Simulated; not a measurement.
## KPd2Se2I: from a coarse screen to converged energies

These are results of an electronic-structure code, DFT PBE, scalar-relativistic, plane waves, PAW, not measurements. The screen uses 420 eV, coarse Γ-centred meshes (up to 0.6 Å⁻¹ on the start cell), Gaussian smearing of 0.15 eV, tolerances of 0.08 eV/Å and 0.8 GPa and 16 steps at most, with the symmetry of each start kept. No spin polarisation. Energies are free energies per atom, good to about 0.1 eV/atom between metallic cells, end volumes are rough, and groups of ends are read at 0.1 Å.

The best distinct ends for KPd2Se2I, in the order of the screen (coordination counts I or Se atoms around K and Pd (for each partner element, those within 1.25 times its shortest distance or 1.15 times the sum of covalent radii, where it is the nearest in units of that sum or under 1.3; a plus sign parts groups by distance over the sum of covalent radii; a slash parts the counts of unlike sites)):

```csv
cell,form,sites,coordination,k mesh,V (Å³/atom),ΔF (meV/atom)
1,I4/mmm,K 2a; Pd 4e; Se 4d; I 2b,"K 4, Pd 5",4×4×4,28.5,0
2,Cmmm,K 2b; Pd 4f; Se 4i; I 2d,"K 4, Pd 4",2×2×3,30.3,28
3,P4mm,"K 1b; Pd 1b, 1a; Se 2c; I 1a","K 4+4, Pd 4/5",3×3×2,28.2,34
4,P3m1,"K 1a; Pd 1b, 1a; Se 1c, 1b; I 1c","K 6, Pd 3/4",3×3×1,26.5,83
5,P-3m1,K 1b; Pd 2d; Se 2d; I 1a,"K 6, Pd 6",3×3×2,24.3,101
```

Each was then relaxed again at the same cutoff on a converged mesh (about 0.25 Å⁻¹ or finer for metals, 0.3 Å⁻¹ for insulators) with narrower smearing and tight tolerances.

Question: Does the order hold, and how far do the energies move?

Answer: The order becomes 1 < 3 < 2 < 4 < 5; relative to cell 1, the largest shift is 45 meV/atom, for cell 4.

| cell | k mesh | smearing (eV) | V (Å³/atom) | ΔE (meV/atom) | shift from the screen (meV/atom) | gap on mesh (eV) |
| --- | --- | --- | --- | --- | --- | --- |
| 1 | 10×10×10 | 0.10 | 28.7 | 0 | 0 | 0.00 |
| 2 | 6×6×8 | 0.10 | 32.8 | 40 | 12 | 0.00 |
| 3 | 8×8×4 | 0.10 | 29.7 | 28 | -6 | 0.00 |
| 4 | 12×12×4 | 0.10 | 26.3 | 128 | 45 | 0.00 |
| 5 | 12×12×4 | 0.10 | 24.5 | 140 | 39 | 0.00 |

Energies count from cell 1; meshes are those of each computed cell. The screen's values are free energies at wide smearing, which favour metallic cells; the refined ones are extrapolated to zero smearing.

The k mesh leaves some 4 meV/atom of noise in the energy of each metallic cell. No dispersion correction is applied, so the spacing and binding between layers, chains or molecules are poorly described (Cmmm, P3m1), and this can change margins and order among such cells. These runs have no spin–orbit coupling, which can matter for I. Trial moments fell under 0.15 μB along the way in I4/mmm, Cmmm, P4mm, P3m1 and P-3m1; another start might hold them. Some candidate types were left out of the draw beforehand, so a known form may be missing.

Wall-clock times with 6 atoms in the input, where recorded: PBE single point (10 runs), 19 to 38 s each; PBE cell relaxation (10 runs), 25 s to 8.5 min each. They ran on one thread of Intel Xeon 6975P-C (Granite Rapids). Launch command: `dft run input.yaml --threads 1 --pin off --max-ram 2560MiB --backend cpu --events-out ev --progress --plain --runs-dir out`. The times give a sense of scale, and aren't a controlled comparison. The hosts were shared, so the times are rough. The program was a development build.
